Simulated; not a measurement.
## ZrO2 (Fm-3m): G0W0 and the band count and response cutoff

```yaml
crystal:
  lattice:
    - [0.00000, 2.53568, 2.53568]
    - [2.53568, 0.00000, 2.53568]
    - [2.53568, 2.53568, 0.00000]
  atoms:
    - { symbol: Zr, position: [0.00000, 0.00000, 0.00000] }
    - { symbol: O, position: [0.25000, 0.25000, 0.25000] }
    - { symbol: O, position: [0.75000, 0.75000, 0.75000] }
```

Held fixed:

```yaml
orbitals: PBE
datasets: soft PAW set, first generation
k_mesh: 6×6×6
frequencies: plasmon pole, fitted at the program's default frequency
q_→_0_term: analytic weight of Carrier, Rohra and Görling
band_sums: cut at the band count
spin-orbit_coupling: off
```

The gap is read from X to Γ, linearised, between the Kohn-Sham band edges among the points solved. The direct gap is read between the top filled and lowest empty Kohn-Sham band at Γ. ε∞ is the electronic dielectric constant on this mesh. Wave cutoffs: 420, 420, 420, 420 eV in the order of the series.

```json
{"bands, response cutoff": "152 empty bands, 113.3 eV", "KS gap (eV)": "3.39", "G0W0 gap (eV)": "4.67", "direct at Γ (eV)": "5.32", "ε∞": "5.6"}
{"bands, response cutoff": "221 empty bands, 143.3 eV", "KS gap (eV)": "3.39", "G0W0 gap (eV)": "4.72", "direct at Γ (eV)": "5.37", "ε∞": "5.5"}
{"bands, response cutoff": "316 empty bands, 180 eV", "KS gap (eV)": "3.39", "G0W0 gap (eV)": "4.76", "direct at Γ (eV)": "5.40", "ε∞": "5.5"}
{"bands, response cutoff": "585 empty bands, 280 eV", "KS gap (eV)": "3.39", "G0W0 gap (eV)": "?", "direct at Γ (eV)": "?", "ε∞": "?"}
```

**Question.** Fill in the row for 585 empty bands, 280 eV.

**Answer.** G0W0 gap 4.80 eV, direct at Γ 5.43 eV, ε∞ 5.5.

Soft PAW datasets can miss an all-electron G0W0 gap by more than 5 %. Band sums or response are cut, so the gap isn't at its basis limit. The gap is read among the points solved; the crystal's band edges can lie elsewhere.
